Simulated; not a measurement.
# Bands of SbRu

```
Ru Sb
1.0
     4.09325    0.00000    0.00000
    -2.04662    3.54486    0.00000
     0.00000    0.00000    7.08118
Ru Sb
2 2
Direct
  0.33333 0.66667 0.00589
  0.66667 0.33333 0.50589
  0.33333 0.66667 0.37011
  0.66667 0.33333 0.87011
```

Atoms are numbered in the order listed.

The cell was built from the wurtzite type and relaxed in the same program, and has space group P6_3mc; it needn't be a known or the stable phase.

No spin–orbit coupling, which matters for the heavy atoms here.

Theory: DFT, PBE, all-electron LAPW, scalar-relativistic.

The runs use a Γ-centred 9×9×5 k mesh, Fermi–Dirac smearing of 0.05 eV, basis error target 0.5 meV/atom, no spin polarisation.

Points in fractions of the reciprocal vectors of this cell: Γ (0, 0, 0), M (0.5, 0, 0), K (0.333, 0.333, 0), A (0, 0, 0.5), L (0.5, 0, 0.5), H (0.333, 0.333, 0.5). The path joins them by straight lines in the order Γ–M–K–Γ–A–L–H–A–L; legs that retrace an earlier one aren't tabulated. Energies are in eV from the Fermi level.

Task: Metal or insulator at this level of theory?

Result: No gap opens: metallic or semimetallic.

Task: Tabulate bands 52 to 57, counted from the lowest band of the run, along the path.

Result: 
```
k (1/Å)  point  band 52  band 53  band 54  band 55  band 56  band 57
   0.00      Γ    -1.11    -0.78    -0.78    -0.65     3.28     3.28
   0.22           -1.12    -0.87    -0.77    -0.57     2.40     2.85
   0.44           -1.06    -1.04    -0.74    -0.39     1.02     1.97
   0.66           -1.19    -0.85    -0.68    -0.20     0.07     1.13
   0.89      M    -0.69    -0.67    -0.62    -0.45    -0.11     0.16
   1.01           -0.92    -0.62    -0.56    -0.29    -0.29     0.19
   1.14           -1.10    -0.80    -0.69    -0.44     0.09     0.33
   1.27           -1.17    -1.06    -0.90    -0.39     0.49     0.50
   1.40      K    -1.13    -1.13    -1.13    -0.35     0.63     0.63
   1.65           -1.34    -0.68    -0.60    -0.19    -0.01     0.26
   1.91           -1.21    -0.90    -0.74    -0.29     0.78     1.25
   2.17           -1.13    -0.88    -0.77    -0.54     2.24     2.64
   2.42      Γ    -1.11    -0.78    -0.78    -0.65     3.28     3.28
   2.53           -1.09    -0.79    -0.79    -0.50     3.33     3.33
   2.64           -1.04    -0.81    -0.81    -0.10     3.08     3.49
   2.75           -0.98    -0.85    -0.85     0.53     2.19     3.75
   2.86      A    -0.91    -0.91    -0.91     1.31     1.31     4.10
   3.09           -0.95    -0.91    -0.91     1.31     1.31     3.15
   3.31           -1.02    -0.89    -0.89     1.05     1.05     1.98
   3.53           -0.99    -0.77    -0.77     0.19     0.19     1.64
   3.75      L    -0.78    -0.67    -0.67    -0.40    -0.40     1.58
   3.88           -0.86    -0.55    -0.55    -0.42    -0.42     1.39
   4.01           -0.98    -0.51    -0.51    -0.34    -0.34     0.99
   4.13           -1.13    -0.58    -0.58    -0.15    -0.15     0.62
   4.26      H    -1.22    -0.61    -0.61    -0.04    -0.04     0.46
   4.52           -1.04    -0.56    -0.56    -0.04    -0.04     0.91
   4.77           -1.02    -0.85    -0.85     0.93     0.93     1.69
   5.03           -0.95    -0.92    -0.92     1.30     1.30     2.97
   5.29      A    -0.91    -0.91    -0.91     1.31     1.31     4.10
```

Time and hardware: the run behind this (4 atoms in its input) took 4.8 min of wall time on one thread (processor not recorded). The program was a development build.
